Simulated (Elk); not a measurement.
# Core levels of ThSi$_{2}$

```
Th Si
1.0
     4.12727    0.00000    0.00000
    -2.06364    3.57432    0.00000
     0.00000    0.00000    4.16199
Th Si
1 2
Direct
  0.00000 0.00000 0.00000
  0.66667 0.33333 0.50000
  0.33333 0.66667 0.50000
```

Atom numbers follow the list: Th1, Si2, Si3.

The cell was built from the prototype and relaxed in the same program, and has space group P6/mmm; it needn't be a known or the stable phase.

Theory: DFT, PBE, all-electron APW+lo, Dirac cores, scalar-relativistic bands (Elk 11.2.3 with local patches).

Sampling and basis: a Γ-centred 8×8×7 k mesh, Fermi–Dirac smearing of 0.0272 eV, R·Kmax = 8 on the mean sphere radius, lmax = 10, no spin polarisation; local orbitals for empty d or f shells were added to the species files; no run of a second program bears this one out, and levels, gaps and moments can depend on Elk's basis and start.

Levels are Kohn–Sham eigenvalues in eV below the Fermi level. Cores are solved by the Dirac equation on point nuclei, without Breit or QED terms; the bands are scalar-relativistic. These are initial-state values: measured binding energies are usually larger (except deep s levels of the heaviest atoms), while splittings and shifts carry over better.

Th1 (sphere radius 2.80 bohr, 87.05 e inside): 1s 109811.9, 2s 20334.7, 2p1/2 19589.0, 2p3/2 16154.0, 3s 5090.3, 3p1/2 4752.7, 3p3/2 3965.9, 3d3/2 3429.1, 3d5/2 3267.7, 4s 1274.57, 4p1/2 1123.74, 4p3/2 920.95, 4d3/2 680.04, 4d5/2 642.56, 4f5/2 326.58, 4f7/2 317.02, 5s 275.26, 5p1/2 217.93, 5p3/2 171.50
Si2 (sphere radius 2.05 bohr, 11.91 e inside): 1s 1780.29, 2s 134.16, 2p1/2 90.63, 2p3/2 89.99

Task: What are the spin–orbit splittings of the core shells of Si2?

Result: 2p 0.64 eV.

Cost: the Elk run behind this (3 atoms in its input) took 1.9 min of wall time on one thread of AMD EPYC 7R43 (Zen 3). The command was `OMP_NUM_THREADS=1 elk`. The host was shared, so the time is rough.
